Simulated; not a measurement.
## Rh(110) / 3 layers Pd(110) / Rh(110): resistance against film thickness

How does the resistance across the layers grow with the film in Rh(110) / 3 layers Pd(110) / Rh(110)?

Program: an electronic-structure code. Level of theory: plane-wave DFT, PBE, PAW files; ballistic transport by layer matching (Landauer), zero bias; PAW set soft_1. Results are calculated unless marked as measured.

## (1) The structure

The cell holds 16 atoms: 13 Rh and 3 Pd. Cell: a = 2.689 Å, b = 3.803 Å, c = 21.796 Å, α = 90.0°, β = 90.0°, γ = 90.0°. It derives from Rh and Pd. Regions: lead, 13 atoms (13 Rh); films, 3 atoms (3 Pd). The structure is stacked along c, and the current runs across the ab planes.

## (2) With 3 layers

The film is laid into the lead at the lead's in-plane lattice, and the cell closes on the lead's own image. The mesh across the current, 28×20, is finer than the density's, because channels open and close sharply across the zone. Energies from -1 to 1 eV in steps of 0.036 eV cover the slope of the Fermi function at 300 K, so the program can form a conductance.

input.yaml reads:

```yaml
crystal:
  lattice:
    - [2.6891977995, 0.0, 0.0]
    - [0.0, 3.8031, 0.0]
    - [0.0, 0.0, 21.7957971363]
  atoms:
    - { symbol: Rh, position: [0.0, 0.0, 0.030845371] }
    - { symbol: Rh, position: [0.5, 0.5, 0.0925361131] }
    - { symbol: Rh, position: [0.0, 0.0, 0.1542268552] }
    - { symbol: Rh, position: [0.5, 0.5, 0.2159175973] }
    - { symbol: Rh, position: [0.0, 0.0, 0.2776083394] }
    - { symbol: Rh, position: [0.5, 0.5, 0.3392990815] }
    - { symbol: Pd, position: [0.0, 0.0, 0.4031478447] }
    - { symbol: Pd, position: [0.5, 0.5, 0.469154629] }
    - { symbol: Pd, position: [0.0, 0.0, 0.5351614132] }
    - { symbol: Rh, position: [0.5, 0.5, 0.5990101764] }
    - { symbol: Rh, position: [0.0, 0.0, 0.6607009185] }
    - { symbol: Rh, position: [0.5, 0.5, 0.7223916606] }
    - { symbol: Rh, position: [0.0, 0.0, 0.7840824027] }
    - { symbol: Rh, position: [0.5, 0.5, 0.8457731448] }
    - { symbol: Rh, position: [0.0, 0.0, 0.9074638869] }
    - { symbol: Rh, position: [0.5, 0.5, 0.969154629] }
kpoints:
  mp_grid: { grid: [14, 10, 2] }
hamiltonian:
  xc: pbe
  pseudopotentials: { kind: paw, paw: { folder: soft_1 } }
scf:
  occupations: { method: fermi_dirac, width: 0.1 }
output:
  transmission: { leads: [[0, 1]], kmesh: [28, 20], e_range: [-1.0, 1.0], de: 0.036 }
  write_potential: true
  write_density: true
  volumetric_format: npy
  elf: true
```

On the command line:

```console
> dft run input.yaml --threads 4 --pin off --max-ram 8192MiB --backend cpu --events-out ev --progress --plain --runs-dir out
```

Numbers of over 12 decimals in the logs are rounded to 6 here.

The log of the run:

```text
Engine: dft, x86_64-unknown-linux-gnu
Pseudopotentials: kind: paw
Pseudopotential: Rh, paw, valence charge 17, recommended cutoff 420 eV (normal), soft_1/Rh.paw
Pseudopotential: Pd, paw, valence charge 18, recommended cutoff 420 eV (normal), soft_1/Pd.paw
Functional definition: PBE
  parameter kappa = 0.804
  parameter beta = 0.066725
  exchange = pbe_x(kappa = kappa, mu = beta*pi^2/3)
  correlation = pbe_c(beta = beta)
Crystal: 16 atoms, lattice volume = 222.912 Å³
Basis set: ecut = 420 eV, 4389 PW (Γ)
Bands: 165, of which v1, the nominal top of the filled ones, is band 138 counted from 1 (137 counted from 0)
Symmetry: 8 space group operations
Space group: Pmmm (ITA 47), of the structure as read, at distance tolerance 6.1e-5 Å
k-points: 96 of 280
Non-local potential: Rh, projectors of the file, l = 0: 3, l = 1: 2, l = 2: 2, l = 3: 1
Non-local potential: Pd, projectors of the file, l = 0: 2, l = 1: 2, l = 2: 2, l = 3: 1
PAW form: soft (Blöchl's): semilocal exchange-correlation on the pseudo side does not see the compensation charge
PAW one-centre angular grid: Rh, 590 points (default); XC on 64 Gauss nodes
PAW one-centre angular grid: Pd, 590 points (default); XC on 64 Gauss nodes
Initial density: superposition of atomic densities (chi_scale 0.1, normalization cell, long waves of neutral atoms (reshape's long-wave potential 2.35 eV rms, cloud 2.81 Å wide))
Initial wavefunctions: pseudopotential atomic-orbital guess
Functional: x = pbe(κ = 0.804, μ = 0.219515), c = pbe(β = 0.066725)
SCF iter   1: F=—  HF=-104176.572503 eV  |F-HF|=—  |Δ(HF+E_count)|=         —  Δρ=2.37e-1  dr2=1.82e3  ethr=3.10e-3  ⟨swp⟩=5.2  Hψ=48771  notcnv=0  defer=186
preconditioner: auto → Kerker (q_TF=auto, 2.825 Å⁻¹)  [metal: Δε(μ)=0.002 eV  Ē_g=6.892 eV  σ=0.100 eV  W_gap=0.01  n_scr=70 (ndim 8)  ℏωp=30.2 eV  f_vac=0.000  D(μ)=24.52/eV (n_scr^D=328)]
SCF iter   2: F=—  HF=-104162.126984 eV  |F-HF|=—  |Δ(HF+E_count)|=    1.44e1  Δρ=1.17e-1  dr2=5.77e2  ethr=3.10e-3  ⟨swp⟩=2.0  Hψ=32951  notcnv=0  defer=570
SCF iter   3: F=—  HF=-104157.273910 eV  |F-HF|=—  |Δ(HF+E_count)|=    4.85e0  Δρ=1.90e-2  dr2=1.06e1  ethr=3.10e-3  ⟨swp⟩=2.5  Hψ=25431  notcnv=0  defer=578
SCF iter   4: F=—  HF=-104156.990425 eV  |F-HF|=—  |Δ(HF+E_count)|=   2.83e-1  Δρ=1.38e-2  dr2=9.56e0  ethr=3.10e-3  ⟨swp⟩=2.0  Hψ=18913  notcnv=0  defer=618
SCF iter   5: F=—  HF=-104156.920886 eV  |F-HF|=—  |Δ(HF+E_count)|=   6.95e-2  Δρ=2.94e-3  dr2=3.17e-1  ethr=3.10e-3  ⟨swp⟩=1.0  Hψ=15363  notcnv=0  defer=618
SCF iter   6: F=—  HF=-104156.913502 eV  |F-HF|=—  |Δ(HF+E_count)|=   7.38e-3  Δρ=7.93e-4  dr2=2.78e-3  ethr=1.15e-4  ⟨swp⟩=1.0  Hψ=15579  notcnv=0  defer=633
SCF iter   7: F=—  HF=-104156.913358 eV  |F-HF|=—  |Δ(HF+E_count)|=   1.45e-4  Δρ=2.37e-4  dr2=3.16e-4  ethr=1.01e-6  ⟨swp⟩=2.0  Hψ=20481  notcnv=0  defer=633
SCF iter   8: F=—  HF=-104156.913353 eV  |F-HF|=—  |Δ(HF+E_count)|=   4.17e-6  Δρ=8.51e-5  dr2=3.88e-5  ethr=1.15e-7  ⟨swp⟩=1.3  Hψ=15374  notcnv=0  defer=633
SCF iter   9: F=—  HF=-104156.912815 eV  |F-HF|=—  |Δ(HF+E_count)|=   5.38e-4  Δρ=3.18e-5  dr2=1.11e-5  ethr=1.41e-8  ⟨swp⟩=1.8  Hψ=17030  notcnv=0  defer=633
SCF iter  10: F=—  HF=-104156.912815 eV  |F-HF|=—  |Δ(HF+E_count)|=   1.19e-7  Δρ=1.29e-5  dr2=2.19e-6  ethr=4.04e-9  ⟨swp⟩=1.0  Hψ=15193  notcnv=0  defer=633
SCF iter  11: F=—  HF=-104156.912815 eV  |F-HF|=—  |Δ(HF+E_count)|=   4.30e-8  Δρ=2.55e-6  dr2=1.05e-7  ethr=7.98e-10  ⟨swp⟩=1.0  Hψ=15193  notcnv=0  defer=633
SCF iter  12: F=-104156.912815 eV  HF=-104156.912815 eV  |F-HF|=2.79e-9  |Δ(HF+E_count)|=   1.51e-9  Δρ=5.42e-7  dr2=3.01e-9  ethr=3.64e-11  ⟨swp⟩=9.2  Hψ=39628  notcnv=0
SCF 1 converged in 12 iterations: F = -104156.912815 eV  dr2 = 3.01e-9
  greatest PAW one-centre occupation: 1.000 electrons in one spin orbital (limit 2), on the Rh atom at site 13 (counted from 0), in its partial waves of l = 0
transmission: 712 of 7095 steps passed
transmission: 1419 of 7095 steps passed
[...]
transmission: 7095 of 7095 steps passed
SCF converged after 12 iterations
Free energy (F): -104156.912815 eV
Harris-Foulkes:  -104156.912815 eV  (|F-HF|=2.79e-9)
Internal energy: -104156.163331 eV  (E = F + TS)
E sigma→0 (E₀):  -104156.538073 eV
Entropy (-TS):   -0.749484 eV (-46.843 meV/atom)
Fermi energy:    21.897092 eV
--- Per-component energies (eV) ---
  E_band       = -1520.529943
  E_kinetic    = 8334.483849
  E_local      = -24630.510191  (includes V_loc(G=0)·N_el)
  E_nonlocal   = 4987.526931
  E_hartree    = 9322.387758
  E_xc         = -3041.858791
  E_vxc        = -3821.664347  (∫ρ·V_xc dr)
  E_paw        = -58275.058087  (= ΣΔE_a)
  E_vpaw       = -5035.144231  (= ΣTr[D̂ρ^β])
  E_aug_tail   = 0.001878  (compensation charges beyond the density's cutoff)
  E_ewald      = -40853.136677
  E_smearing   = -0.749484  (= −TS)
  E_closure    = -0.000000  (closes the sum)
  Σ components = -104156.912815   (vs F -104156.912815, Δ=0.00e0)
--- Band table (eV; the first three rows and the last of 96) ---
  k-point 0: bands = [... 134 lower, 21.2650, 21.3121, 21.3634, 21.4219, 21.5068, 21.5754, 21.8497, 21.9990, ... 23 higher]
  k-point 1: bands = [... 134 lower, 21.0900, 21.1452, 21.4649, 21.6872, 21.6978, 21.7928, 21.8084, 21.8980, ... 23 higher]
  k-point 2: bands = [... 134 lower, 21.1926, 21.2015, 21.2519, 21.3944, 21.5897, 21.6591, 21.7686, 21.9006, ... 23 higher]
  k-point 95: bands = [... 134 lower, 22.3298, 22.3899, 22.4059, 22.4429, 22.4544, 22.4718, 22.5360, 22.6696, ... 23 higher]
--- Transmission ---
  basis      : 89 plane waves across, 43 finite elements along
  points     : 165, standing for a mesh of 28 x 20
  filling    : by the input's occupations and mesh, since the crystals that have channels conduct as metals do. If one of these is a semiconductor, that mesh has misplaced its level
  energies   : 56 from -1.000000 to 0.980000 eV about the Fermi level, 0.036000 eV apart; the leads are filled to 0.000000 eV, and channels, transmission and decay are at 0.008000 eV
  crystal 0  : Rh2, at the sites [0, 1], period 2.6892 Å, over 17.48 Å; its Hamiltonian steps by up to 4.1 meV
    offset         : up to 0.0000 Å between an atom of the period and one for which it stands
    filled         : 9.4 meV under the level at which it is neutral
    channels       : 3.053571e0 a spin
    conductance    : 2.3030e15 S/m² at 300 K; may be off by some 0.0 % by where its bands' edges are placed, 3.4 % from the k-mesh, 0.3 % from the distance to neutral
    slowest decay  : 0.0238 /Å at (0.3929, 0.3500)
  junction   : crystal 0 to crystal 0, -0.00 to 19.11 Å
    transmission   : 1.647695e0 a spin
    conductance    : 1.2560e15 S/m² at 300 K (1.2447e15 on every other point, 1.2519e15 on every other energy)
    error estimate : 0.3 % from the energy spacing and 0.3 % from band edges of the leads and from resonances (wavevectors taken as independent; lower de), 2.9 % from the k-mesh, 1.6 % from the steps of its leads' Hamiltonians or their offsets (lay more layers), 0.1 % from the distance to neutral
    resistance     : 3.6200e-4 Ω µm² beyond half of each lead's own
```

Run time: 9.6 min. Hardware: 4 threads of AMD EPYC 7B13 (Zen 3), shared host; peak memory 2.6 GiB; 35 min of CPU time.

The column dr2 measures how far the density is from self-consistency, as an energy; F and HF (Harris–Foulkes) agree once it is small.

This step gave:

```
free energy                                                                : -104156.9128 eV
energy at zero smearing                                                    : -104156.5381 eV
Fermi energy                                                               : 21.90 eV
cell area                                                                  : 10.23 Å²
step of the lead's potential                                               : 4.1 meV
ballistic conductance of the lead                                          : 2.30e15 S/m²
estimated errors of the lead's conductance                                 : 0, 3.4, 0.3 % (band edges, k-mesh, distance from neutral)
lead conductance per cell                                                  : 3.040 G₀
conductance of the junction                                                : 1.26e15 S/m²
junction conductance per cell                                              : 1.658 G₀
estimated errors of the junction's conductance                             : 0.3, 0.3, 2.9, 1.6, 0.1 % (energy step, band edges, k-mesh, leads' steps, distance from neutral)
area resistance that the stack adds (contact term taken off, spin by spin) : 0.3620 fΩ m²
```

Per spin. Transmission, zone mean against energy, zero at the Fermi level:

```tsv
energy (eV)	transmission, zone mean
-1.000	2.10
-0.928	2.11
-0.856	2.11
-0.784	2.07
-0.712	2.04
-0.676	2.01
-0.604	1.95
-0.532	1.96
-0.460	1.91
-0.388	1.87
-0.316	1.83
-0.244	1.77
-0.172	1.68
-0.100	1.67
-0.028	1.65
0.008	1.65
0.080	1.68
0.152	1.65
0.224	1.59
0.296	1.47
0.368	1.37
0.440	1.29
0.512	1.21
0.584	1.14
0.656	1.07
0.692	1.04
0.764	1.03
0.836	0.992
0.908	0.966
0.980	0.963
```

Per spin. The open channels, zone mean, lead by energy, zero at the Fermi level:

energy (eV), open channels, zone mean, lead and a bar from the least value:
```
   -1.000       3.01 ########################
   -0.892       2.92 #######################
   -0.820       2.90 #######################
   -0.712       2.88 #######################
   -0.640       2.86 ######################
   -0.532       2.93 #######################
   -0.424       2.85 ######################
   -0.352       2.92 #######################
   -0.244       2.92 #######################
   -0.136       2.93 #######################
   -0.064       2.94 ########################
    0.008       3.05 #########################
    0.044       3.10 ##########################
    0.116       3.13 ##########################
    0.224       3.26 ############################
    0.332       3.31 #############################
    0.404       3.42 ##############################
    0.512       3.09 ##########################
    0.620       2.41 ################
    0.692       2.06 ############
    0.800       1.70 #######
    0.872       1.44 ###
    0.980       1.18
```

Transmission over k1 and k2. At 0.0080 eV from the Fermi level.

Values, 12 rows by 16 columns, each cell a mean:
```
0.49 0.56 1.77 2.03 1.81 2.16 1.86 1.69 2.21 1.60 2.10 2.05 1.89 1.97 1.23 0.44
0.00 0.08 1.16 1.88 2.09 2.07 1.93 1.59 1.70 1.77 2.00 2.10 2.04 1.72 0.49 0.05
0.54 0.64 0.94 1.58 1.85 1.92 1.74 1.60 1.56 1.72 1.83 1.91 1.77 1.38 0.63 0.65
2.05 1.68 1.55 1.55 1.11 1.61 1.75 2.13 2.20 1.96 1.74 1.38 1.16 1.68 1.52 1.88
2.45 2.24 1.15 1.46 1.25 1.74 2.01 2.22 2.30 2.13 1.92 1.56 1.27 1.20 1.71 2.35
2.64 2.54 1.87 1.72 1.48 1.91 2.10 2.26 2.34 2.19 2.01 1.82 1.43 1.72 2.23 2.59
2.57 2.39 1.28 1.40 1.32 1.83 2.06 2.23 2.32 2.16 1.97 1.69 1.33 1.11 1.89 2.48
2.19 1.96 1.36 1.55 1.16 1.61 1.87 2.18 2.24 2.06 1.80 1.41 1.18 1.52 1.61 2.09
1.33 1.08 1.32 1.50 1.50 1.81 1.69 1.89 1.99 1.79 1.79 1.68 1.47 1.50 1.06 1.24
0.00 0.20 0.91 1.85 2.02 1.98 1.86 1.50 1.39 1.77 1.90 2.03 1.97 1.60 0.38 0.15
0.16 0.22 1.51 1.85 2.03 2.16 1.95 1.59 1.97 1.62 2.11 2.13 2.01 1.77 0.85 0.15
1.31 0.81 2.05 2.27 2.04 1.47 1.71 2.28 2.74 1.95 1.57 1.78 2.09 2.23 1.64 0.82
```
Columns: k1 (b1) from -0.5 to 0.464; rows upwards: k2 (b2) from -0.5 to 0.45.

Open channels over k1 and k2. At 0.0080 eV from the Fermi level.

Values, 12 rows by 16 columns, each cell a mean:
```
0.94 1.34 3.71 3.83 3.66 4.00 3.60 3.60 4.51 3.54 3.83 4.00 3.66 3.77 3.06 0.60
0.00 0.29 2.66 3.91 4.00 4.00 3.97 3.23 2.91 3.71 4.00 4.00 4.00 3.71 1.34 0.09
0.94 0.94 1.94 2.80 2.80 2.80 2.97 3.54 3.20 3.54 2.80 2.80 2.80 2.63 1.34 0.77
4.00 3.49 2.51 2.00 2.00 2.00 3.37 3.83 4.00 3.77 2.57 2.00 2.00 2.06 3.06 3.74
5.60 5.26 2.86 2.17 2.00 2.00 2.94 3.91 4.00 3.66 2.34 2.00 2.00 2.29 3.94 5.60
6.00 6.00 4.31 2.77 2.00 2.17 3.03 4.00 4.00 3.71 2.63 2.00 2.51 2.86 5.43 6.00
6.00 5.77 3.57 1.91 2.00 2.00 2.86 4.00 4.00 3.71 2.29 2.00 2.00 2.23 4.74 6.00
4.40 4.11 2.31 2.09 2.00 2.00 3.23 3.74 4.00 3.60 2.51 2.00 2.00 2.00 3.23 4.31
2.54 1.86 2.51 2.00 2.00 2.00 2.74 4.00 4.00 3.66 2.23 2.00 2.00 2.29 2.14 2.03
0.00 0.51 2.00 4.00 4.00 4.00 4.00 3.09 2.40 3.77 4.00 4.00 4.00 3.49 1.06 0.26
0.31 0.71 3.34 3.74 3.89 4.00 3.80 3.29 3.77 3.49 3.94 4.00 3.89 3.66 2.31 0.20
1.83 1.60 4.00 4.00 3.77 3.31 3.77 4.69 5.66 4.06 3.71 3.49 3.77 4.00 3.49 1.09
```
Columns: k1 (b1) from -0.5 to 0.464; rows upwards: k2 (b2) from -0.5 to 0.45.

ELF in the ca plane at fractional y = 0.000, with atoms of Rh and Pd within 0.2 Å of it. It is the smooth field of the valence electrons, not physical close to the nuclei.

Ten even steps from '0' (0.16) to '9' (0.75), each cell a mean:
```
79973115898511379972014313410143133103799621
46751103676301157641003444200034442001576411
12210001222100012210000222000012220000122100
11110000111000011110000000000000000000111100
01110000111000011110000111000001110000111000
35531001454100135530002343100024431001355300
68872114788411268862014434300144243102788621
79983115899511389972014212410142134103899731
```
Columns run along c (16.0 Å, from fractional 0.00 to 0.74 of the cell), rows up along a (2.7 Å). Atoms in or near the plane, at fractional coordinates: Rh at (0.03, 0.00), Rh at (0.15, 0.00), Rh at (0.28, 0.00), Pd at (0.40, 0.00), Pd at (0.54, 0.00), Rh at (0.66, 0.00).

Valence density in the ca plane at fractional y = 0.000, with atoms of Rh and Pd within 0.2 Å of it. It is the smooth field of the valence electrons, not physical close to the nuclei.

Ten even steps from '0' (0 e/Å³) to '9' (16 e/Å³), each cell a mean:
```
26630001475100036620001585100026841000366200
12210000232000012210000232000002310000122100
00000000000000000000000000000000000000000000
00000000000000000000000000000000000000000000
00000000000000000000000000000000000000000000
01100000111000001100000111000001110000011000
14520001353100025420001463100014630000254200
37840001586100048730002796100027961000487300
```
Columns run along c (16.0 Å, from fractional 0.00 to 0.74 of the cell), rows up along a (2.7 Å). Atoms in or near the plane, at fractional coordinates: Rh at (0.03, 0.00), Rh at (0.15, 0.00), Rh at (0.28, 0.00), Pd at (0.40, 0.00), Pd at (0.54, 0.00), Rh at (0.66, 0.00).

Electrostatic potential energy in the ca plane at fractional y = 0.000, with atoms of Rh and Pd within 0.2 Å of it. With pseudopotentials it is smooth inside the atoms' cores, unlike the true potential.

Ten even steps from '0' (-59 eV) to '9' (25 eV), each cell a mean:
```
30027985101589730037995213699852136997200379
63358997434799853368997545899975458998533699
87789999878999987789999878999998789999877899
99999999999999999999999999999999999999999999
98899999989999998899999989999999899999988999
75579998656899975579998656899986578999755799
41137996212699741148996323799963247997311489
30026984100489620037985102599851026996200379
```
Columns run along c (16.0 Å, from fractional 0.00 to 0.74 of the cell; values clipped at the 3rd and 97th percentile), rows up along a (2.7 Å). Atoms in or near the plane, at fractional coordinates: Rh at (0.03, 0.00), Rh at (0.15, 0.00), Rh at (0.28, 0.00), Pd at (0.40, 0.00), Pd at (0.54, 0.00), Rh at (0.66, 0.00).

The lead's potential steps by 4.1 meV from period to period, small in itself. The program estimates the junction's conductance to 2.9 % from the k-mesh, 0.1 % from the leads' distance from neutral and 1.6 % from their steps.

By hand: 1/G − 1/G_lead = 1/1.256 − 1/2.303 = 0.362 fΩ m² with G in 10¹⁵ S/m².

(Continued in part 2 of 3.)

[Logs are printed without paths, hosts, clocks, repeated set-up lines and the standing remarks that a program may print on its own settings, such as how far it seeks lower states.]

[Hosts, paths, dates, database ids (printed as entryN), source tags and the programs' standing remarks are cut or masked in the printed files.]
